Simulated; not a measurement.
**Si started at a second open point in 4H-SiC, 97 atoms, charge 0**

All numbers come from an electronic-structure code (PAW, plane waves, no spin–orbit coupling) at the single k point (¼, ¼, ¼) without its symmetry partners. The atoms were relaxed with PBEsol in a fixed cell; other functionals are single points on those atoms unless said otherwise. The valence top and gap of the host come from its small cell on a dense mesh, with the band extrema sought between the mesh points, lined up by the mean potential, PBEsol gap 2.12 eV, r²SCAN gap 2.60 eV.

Relaxed structure:

```
Si C
1.0
     9.23420    0.00000    0.00000
     0.00000   10.66274    0.00000
     0.00000    0.00000   10.07595
Si C
49 48
Cartesian
  0.0082 10.6465 5.0345
  3.0667 0.0118 5.0347
  1.5210 2.6317 5.0385
  9.2284 5.3331 5.0380
  6.1796 0.0298 5.0366
  4.5978 2.6225 5.0630
  2.9168 5.1960 5.1625
  1.5237 7.9972 5.0604
  7.7040 2.6423 5.0363
  6.2920 5.2478 5.1598
  4.6609 8.1992 5.1572
  7.7300 8.0289 5.0627
  9.2318 1.7622 2.5128
  3.0662 1.7724 2.5088
  1.5190 4.4257 2.4893
  9.2337 7.1062 2.5039
  6.1598 1.7792 2.5098
  4.6143 4.4209 2.4068
  3.0697 7.1144 2.4104
  1.5397 9.7718 2.5075
  7.7046 4.4283 2.4886
  6.1672 7.1150 2.4076
  4.6197 9.8010 2.4878
  7.7009 9.7797 2.5088
  1.5332 0.8840 7.5481
  9.2276 3.5477 7.5479
  4.6182 0.8764 7.5452
  3.0707 3.5220 7.5548
  1.5178 6.2250 7.5570
  0.0050 8.8933 7.5451
  7.7030 0.8896 7.5459
  6.1512 3.5236 7.5569
  4.6075 6.2205 7.5504
  3.0582 8.8970 7.5581
  7.7090 6.2309 7.5566
  6.1816 8.9025 7.5537
  9.2315 0.0027 10.0648
  3.0674 0.0017 10.0656
  1.5264 2.6621 10.0658
  9.2230 5.3331 10.0659
  6.1560 0.0050 10.0661
  4.6068 2.6491 10.0513
  3.0545 5.3220 10.0325
  1.5233 8.0041 10.0526
  7.6909 2.6623 10.0650
  6.1597 5.3230 10.0298
  4.6111 8.0194 10.0315
  7.6977 8.0077 10.0516
  4.6199 6.2155 3.8981
  0.0038 10.6571 1.8767
  3.0705 0.0031 1.8775
  1.5288 2.6546 1.8778
  9.2298 5.3326 1.8789
  6.1670 0.0083 1.8795
  4.6116 2.6366 1.8623
  3.0359 5.3030 1.8359
  1.5245 8.0017 1.8614
  7.6994 2.6547 1.8781
  6.1967 5.3023 1.8264
  4.6178 8.0497 1.8318
  7.7130 8.0104 1.8648
  0.0056 10.6588 6.9162
  3.0784 10.6598 6.9169
  1.5315 2.6542 6.9197
  9.2315 5.3221 6.9175
  6.1672 0.0045 6.9168
  4.6149 2.6493 6.9289
  3.0665 5.3110 6.9741
  1.5422 7.9904 6.9248
  7.6964 2.6618 6.9168
  6.1606 5.3213 6.9735
  4.6267 8.0128 6.9708
  7.7084 7.9966 6.9284
  9.2313 1.7489 4.4037
  3.0649 1.7739 4.4024
  1.4823 4.3923 4.3868
  0.0051 7.1008 4.4005
  6.1533 1.8015 4.4030
  4.5961 4.4185 4.4257
  3.0977 7.0959 4.4353
  1.5557 9.7517 4.4037
  7.7223 4.4135 4.3898
  6.1755 7.1244 4.4287
  4.6318 9.8461 4.3884
  7.7003 9.7812 4.4028
  1.5308 0.8914 9.4405
  9.2235 3.5592 9.4427
  4.6095 0.8770 9.4371
  3.0665 3.5404 9.4386
  1.5175 6.2277 9.4382
  9.2286 8.8954 9.4323
  7.6927 0.8907 9.4398
  6.1448 3.5401 9.4381
  4.6034 6.2250 9.4379
  3.0574 8.8930 9.4372
  7.6916 6.2320 9.4369
  6.1614 8.8977 9.4365
```

Chemical potentials μ are those of reference phases of the elements at zero temperature by the same functional (the usual solids, diamond for C, grey Sn, and the molecules H2, N2, O2, F2, Cl2, Br2 and S8).

```
functional  E(defect) − E(host) − Σ nμ + q·E_VBM (eV)  monopole (eV)  alignment (eV)  formation energy at E_F = VBM (eV)  moment (μB)             wall time, shared host
    PBEsol                                       9.32           0.00            0.00                                9.32          0.0  19 s on NVIDIA GB300 (relaxation)
```

(1) Estimate the formation energy and moment that r²SCAN gives on these atoms.

r²SCAN one-electron levels near the gap (the ten most localised at most), from the host's valence top:

```csv
level (eV),spin,filling,atoms sharing it,element of the atom with most weight
-0.20,up,1.00,64.7,spread
-0.20,down,1.00,64.7,spread
1.22,up,1.00,12.7,Si
1.22,down,1.00,12.7,Si
2.78,up,1.00,49.1,spread
2.78,down,1.00,50.5,spread
```

All elements are taken at their own reference at once; growth conditions shift these energies, within the limits that competing phases set.

One k point and a cell of this size can leave errors of several tenths of an eV in such numbers.

Answers

(1) 10.81 eV at E_F = VBM, moment 0.0 μB.
